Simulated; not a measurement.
Runs of the program on B. Symmetry: P4/mmm, No. 123, tetragonal system. Conventional cell: a = 2.346 Å, b = 2.346 Å, c = 1.586 Å, α = 90.00°, β = 90.00°, γ = 90.00°. B (site symmetry 4/mmm) has 2 B at 1.59 Å as nearest neighbours. The cell was built by a generator and needn't be a form met in nature.

```csv
task,level,cell,k mesh,cutoff (eV),mesh quality,gap on the mesh (eV),pressure (GPa),relaxed volume (Å³/atom)
relaxation of cell and atoms,HSE03,relaxed,6 × 6 × 8,420,coarse,none,-,8.88
relaxation of cell and atoms,LDA,relaxed,11 × 11 × 16,420,not flagged,none,0.0,(b)
relaxation of cell and atoms,r2SCAN,relaxed,11 × 11 × 16,500,not flagged,none,0.0,8.82
relaxation of cell and atoms,PBE,relaxed,11 × 11 × 16,420,not flagged,none,0.0,8.64
single point,r2SCAN0,as given,6 × 6 × 8,500,coarse,none,-,-
relaxation of cell and atoms,BLYP,relaxed,11 × 11 × 16,420,not flagged,none,0.0,(a)
relaxation of cell and atoms,RPBE,relaxed,11 × 11 × 16,420,not flagged,none,0.0,8.85
relaxation of cell and atoms,HSE06,relaxed,6 × 6 × 8,420,coarse,none,-,8.86
```

Alike in all rows: potentials or basis built-in PAW; no spin polarisation; smearing fermi-dirac 0.05 eV.

Fill in the values left out.

(a) 10.11; (b) 8.18.

Caveats: some runs use coarse meshes; the plane-wave basis is chosen anew once the cell has moved, so the energies of steps on either side of that aren't comparable (some runs); the PAW data sets come from PBE, with cores solved anew for the run's functional, which leaves a small shift of forces and pressure (some runs); the potentials were made for another functional, which shifts forces and pressure (some runs); the volume moved by over 15 % (some runs).

A k mesh can miss the band edges.

A gap of «none» marks a metal or a gap under the smearing width.

Not every run made on this cell is shown here.

Run times: 8 timed runs behind this needed 0.85 to 78 s of wall time each (median 1.7 s), on 2 threads of AMD EPYC 7R13 (Zen 3) or AMD EPYC 9R45 (Zen 5), plus one NVIDIA H100 GPU for 3 of the runs. Of these: PBE cell relaxation, 0.85 s on 2 threads; LDA cell relaxation, 1.4 s on 2 threads; r2SCAN0 single point, 11 s on one NVIDIA H100 GPU, with 2 threads; HSE03 cell relaxation, 78 s on one NVIDIA H100 GPU, with 2 threads. The times give a sense of scale, and aren't a controlled comparison. The hosts were shared, so the times are rough. The program was a development build.
